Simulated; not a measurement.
Computed with DFT PBE, scalar-relativistic, plane waves, PAW. All cells share a 420 eV cutoff and Γ-centred k meshes spaced about 0.3 Å⁻¹ or finer (0.25 for metals, 2π included). No spin polarisation in the final relaxations.

These are static total energies at zero pressure. All come from trial cells, and lower structures may exist.

Question: Order these relaxed structures of GaSb3 by energy, lowest first, with the energy over the lowest of them.
A.

Space group Im-3m (No. 229). a = 6.039 Å, b = 6.039 Å, c = 6.039 Å, α = 90.00°, β = 90.00°, γ = 90.00°
```tsv
atom	site	symmetry	x	y	z
Ga	2a	m-3m	0.0000	0.0000	0.0000
Sb	6b	4/mm.m	0.5000	0.0000	0.0000
```

B.

Space group Pmmm (No. 47). a = 3.142 Å, b = 4.282 Å, c = 8.125 Å, α = 90.00°, β = 90.00°, γ = 90.00°
```tsv
atom	site	symmetry	x	y	z
Ga	1e	mmm	0.0000	0.5000	0.0000
Sb	1h	mmm	0.5000	0.5000	0.5000
Sb	2s	mm2	0.5000	0.0000	0.2230
```

C.

Space group Pmmm (No. 47). a = 3.032 Å, b = 3.195 Å, c = 11.210 Å, α = 90.00°, β = 90.00°, γ = 90.00°
```csv
atom,site,symmetry,x,y,z
Ga,1a,mmm,0.0000,0.0000,0.0000
Sb,2r,mm2,0.0000,0.5000,0.2359
Sb,1c,mmm,0.0000,0.0000,0.5000
```

D.

Space group P6_3/m (No. 176). a = 6.529 Å, b = 6.529 Å, c = 5.688 Å, α = 90.00°, β = 90.00°, γ = 120.00°
| atom | site | symmetry | x | y | z |
| --- | --- | --- | --- | --- | --- |
| Ga | 2c | -6.. | 0.3333 | 0.6667 | 0.2500 |
| Sb | 6h | m.. | 0.8951 | 0.2219 | 0.2500 |

Answer: A (0 meV/atom), B (21 meV/atom), C (80 meV/atom), D (120 meV/atom). Forms: A Im-3m; B Pmmm; C Pmmm; D Ga and Sb ordered on hcp sites, P6_3/m. Counting Sb atoms around Ga (those within 1.25 times the shortest such distance or 1.15 times the sum of covalent radii, 1.27 where that leaves under three; a plus sign parts nearer from farther groups; the shortest distance is added where it exceeds 1.18 times the sum of covalent radii): A has Ga 6; B has Ga 8 from 3.2 Å; C has Ga 4 from 3.1 Å; D has Ga 3+6. A holds Sb–Sb bonds in all directions (shortest 3.02 Å); C holds Sb–Sb nets (shortest 3.03 Å) (bonds between like non-metal atoms; other contacts aren't counted). Even the lowest lies +0.07 eV/atom against the elements.

These runs have no spin–orbit coupling, which can matter for Sb. Cells relaxed within their symmetry can be saddle points. Some structure types and database cells were kept out of the candidates from the start, so a known form may be missing.

Cost: 8 of the runs behind this (PBE cell relaxation; inputs of 4 to 8 atoms) needed 26 s to 3.8 min of wall time each (median 2 min), on one thread of Arm Neoverse V2. Launch command: `dft run input.yaml --threads 1 --pin off --max-ram 2560MiB --backend cpu --events-out ev --progress --plain --runs-dir out`. The hosts were shared, so the times are rough. The program was a development build.
